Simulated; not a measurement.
**ScCuSbO, a cell with some sites substituted**

```
Sc Cu Sb O
1.0
     3.89777   -0.00958    0.02890
    -0.00958    3.99623   -0.03181
     0.06271   -0.06903    8.36417
Sc Cu Sb O
2 2 2 2
Direct
  0.27984 0.25478 0.65707
  0.73789 0.71333 0.30299
  0.72383 0.22960 0.99920
  0.25992 0.75862 0.99519
  0.25070 0.23507 0.20752
  0.73956 0.75785 0.81327
  0.74748 0.25641 0.49248
  0.22898 0.73373 0.48929
```

The numbers come from plane-wave PAW DFT: PBE, with U = 4.23 eV and J = 0.75 eV on Cu d (all-electron-ortho-atomic projectors), collinear spin, 420 eV, 5×5×2 Γ-centred k points, fermi-dirac occupations (width 0.1 eV). Nothing was relaxed.

The state carries no moments; the state need not be the lowest.

Q: Describe some of the short contacts.

A: Sc–O at 2.27 Å: least valence density 0.37 e/Å³ and ELF 0.19 there. Cu–Sb at 2.39 Å: least valence density 0.49 e/Å³ and ELF 0.34 there. Cu–Cu at 2.60 Å: least valence density 0.28 e/Å³ and ELF 0.25 there. Both are smooth PAW fields, read partly inside the augmentation spheres.

Q: Which atom feels the largest force, and which way?

A: The largest is on Sc1: 4.70 eV/Å, components (-0.10, 0.18, -4.69). It makes 54° with the line to a nearest neighbour, O7 at 2.27 Å.

Q: Is there a gap?

A: It is a metal, with about 4.2 states/eV a cell as the mean within 0.25 eV of the Fermi level, mostly Sb p (39 %), O p (34 %) and Sc d (16 %).

Q: Which element gives electrons and which takes them?

A: Bader charges in e: Sc +1.72 to +1.81, Cu -0.19, Sb -0.41, O -1.17. In the mean Sc gives up most and O takes most.

Origin: a cell with some sites substituted, so it need not be a known compound. Caveats: the input typed no starting moments; the k mesh is coarse if the cell is a metal; atoms or cell far from equilibrium.

Time and hardware: the run behind this (8 atoms in its input) took 1.9 min of wall time on one thread (processor not recorded). The program was a development build.
